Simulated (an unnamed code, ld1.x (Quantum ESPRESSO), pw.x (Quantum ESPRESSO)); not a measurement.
## Equation-of-state test of one PAW potential (Ra (Z = 88))

radium (Ra), PAW, made with ld1.x (Quantum ESPRESSO) 7.5 (PBE, scalar-relativistic). Core [Xe] 4f14 5d10, reference 6s2 6p6 6d0 7s2 7p0. Waves: 6s (bound): rcut 3.05, rcutus 3.45 bohr; 7s (bound): rcut 3.05, rcutus 3.45 bohr; 6p (bound): rcut 3.35, rcutus 3.75 bohr; 7p (bound, empty): rcut 3.35, rcutus 3.75 bohr; 6d (bound, empty): rcut 4.00, rcutus 4.80 bohr; 6d channel at 4.05 Ry: rcut 4.00, rcutus 4.80 bohr. Local part: all-electron potential smoothed inside 4.70 bohr (lloc = -1). Core correction: Bessel-smoothed model core, default radius (core density twice the valence density). Augmentation charge: BESSEL, radius 2.80 bohr.

Crystal test: bcc Ra in pw.x 7.5, no spin, 9³ k-points, Fermi–Dirac smearing 0.01 Ry, cutoffs 40/320 Ry. The reference is all-electron LAPW (unnamed code) with the same functional, mesh and smearing; V0 and B0 come from Birch–Murnaghan fits to the pressures at five volumes. Errors are pseudo minus all-electron; Δ is the rms difference of the E(V) curves that follow from these fits, minima aligned, over ±6 % about the mean V0. Mesh and smearing are coarse, so the numbers serve the comparison and aren't converged zero-temperature values; the lattice is a test structure that the element need not adopt.

```
V (Å³/atom)  P all-electron (GPa)  P pseudo (GPa)
     64.820                  0.81            0.28
     66.526                  0.56            0.06
     68.232                  0.34           -0.14
     69.938                  0.13           -0.31
     71.644                 -0.05           -0.47
```

All-electron: a0 = 5.221 Å (V0 = 71.15 Å³/atom), B0 = 7.5 GPa.

Pseudopotential: mean pressure error (GPa): -0.48; a0 (Å): 5.118; a0 error (%): -1.97; B0 error (%): +4.1; Δ (meV/atom): 6.9. The largest radius (4.80 bohr) exceeds half the bond length (4.21 bohr), so the spheres overlap, which is one possible source of error among others. This is a poor potential for the solid. Atomic configuration tests: test run stopped at test 1 of 7 (negative rho).

Question: At the middle volume, how do free energy and pressure move when the wave cutoff is lowered (ecutrho held at 320 Ry)?

Answer:

```tsv
cutoff (Ry)	shift of F (meV/atom)	shift of P (GPa)
18	+2.1	-0.01
24	+0.3	-0.00
32	+0.1	-0.00
```

Input at the middle volume:

```
&control
  calculation='scf', prefix='x', pseudo_dir='./', outdir='./tmp', tstress=.true., disk_io='none'
/
&system
  ibrav=0, nat=1, ntyp=1, ecutwfc=40, ecutrho=320, nbnd=12,
  occupations='smearing', smearing='fd', degauss=0.01
/
&electrons
  conv_thr=1e-09, mixing_beta=0.4, electron_maxstep=70
/
ATOMIC_SPECIES
Ra 1.0 Ra.UPF
CELL_PARAMETERS angstrom
  -2.57420247 2.57420247 2.57420247
  2.57420247 -2.57420247 2.57420247
  2.57420247 2.57420247 -2.57420247
ATOMIC_POSITIONS crystal
Ra 0.0000 0.0000 0.0000
K_POINTS automatic
9 9 9 0 0 0
```

```bash
pw.x < Ra.scf.in > Ra.scf.out
```

Lines of the output:

```
Message from routine setup:
     using ibrav=0 with symmetry is DISCOURAGED, use correct ibrav instead
     lattice parameter (alat)  =       8.4256  a.u.
     unit-cell volume          =     460.4524 (a.u.)^3
     number of electrons       =        10.00
     number of Kohn-Sham states=           12
     kinetic-energy cutoff     =      40.0000  Ry
     charge density cutoff     =     320.0000  Ry
     scf convergence threshold =      1.0E-09
     Exchange-correlation= SLA  PW   PBX  PBC
     number of k points=    35  Fermi-Dirac smearing, width (Ry)=  0.0100
     iteration #  1     ecut=    40.00 Ry     beta= 0.40
     total energy              =    -910.89274567 Ry
     estimated scf accuracy    <       0.10204753 Ry
     iteration #  2     ecut=    40.00 Ry     beta= 0.40
     total energy              =    -910.90059552 Ry
     estimated scf accuracy    <       0.04832124 Ry
     iteration #  3     ecut=    40.00 Ry     beta= 0.40
     total energy              =    -910.90247230 Ry
     estimated scf accuracy    <       0.00962469 Ry
     iteration #  4     ecut=    40.00 Ry     beta= 0.40
     total energy              =    -910.90294356 Ry
     estimated scf accuracy    <       0.00035541 Ry
     iteration #  5     ecut=    40.00 Ry     beta= 0.40
     total energy              =    -910.90322057 Ry
     estimated scf accuracy    <       0.00017984 Ry
     iteration #  6     ecut=    40.00 Ry     beta= 0.40
     total energy              =    -910.90319016 Ry
     estimated scf accuracy    <       0.00032442 Ry
     iteration #  7     ecut=    40.00 Ry     beta= 0.40
     total energy              =    -910.90320289 Ry
     estimated scf accuracy    <       0.00000594 Ry
     iteration #  8     ecut=    40.00 Ry     beta= 0.40
     total energy              =    -910.90320287 Ry
     estimated scf accuracy    <       0.00001735 Ry
     iteration #  9     ecut=    40.00 Ry     beta= 0.40
     total energy              =    -910.90320102 Ry
     estimated scf accuracy    <       0.00000676 Ry
     iteration # 10     ecut=    40.00 Ry     beta= 0.40
     total energy              =    -910.90320205 Ry
     estimated scf accuracy    <       0.00000013 Ry
     iteration # 11     ecut=    40.00 Ry     beta= 0.40
     total energy              =    -910.90320214 Ry
     estimated scf accuracy    <       0.00000111 Ry
     iteration # 12     ecut=    40.00 Ry     beta= 0.40
     total energy              =    -910.90320206 Ry
     estimated scf accuracy    <       0.00000023 Ry
     iteration # 13     ecut=    40.00 Ry     beta= 0.40
     total energy              =    -910.90320210 Ry
     estimated scf accuracy    <       0.00000002 Ry
     iteration # 14     ecut=    40.00 Ry     beta= 0.40
     total energy              =    -910.90320211 Ry
     estimated scf accuracy    <          4.6E-09 Ry
     iteration # 15     ecut=    40.00 Ry     beta= 0.40
     total energy              =    -910.90320211 Ry
     estimated scf accuracy    <          1.2E-09 Ry
     iteration # 16     ecut=    40.00 Ry     beta= 0.40
     the Fermi energy is     5.8904 ev
!    total energy              =    -910.90320211 Ry
     estimated scf accuracy    <          7.8E-10 Ry
     smearing contrib. (-TS)   =      -0.00490024 Ry
     convergence has been achieved in  16 iterations
          total   stress  (Ry/bohr**3)                   (kbar)     P=       -1.35
     Message from routine punch:
     Nothing written, as per user request (disk_io='none')
```

The run at the middle volume (35 k-points, 16 iterations) took about 34 s on one core of a shared host (Neoverse-V1, 32 threads, 247 GiB, load 27).
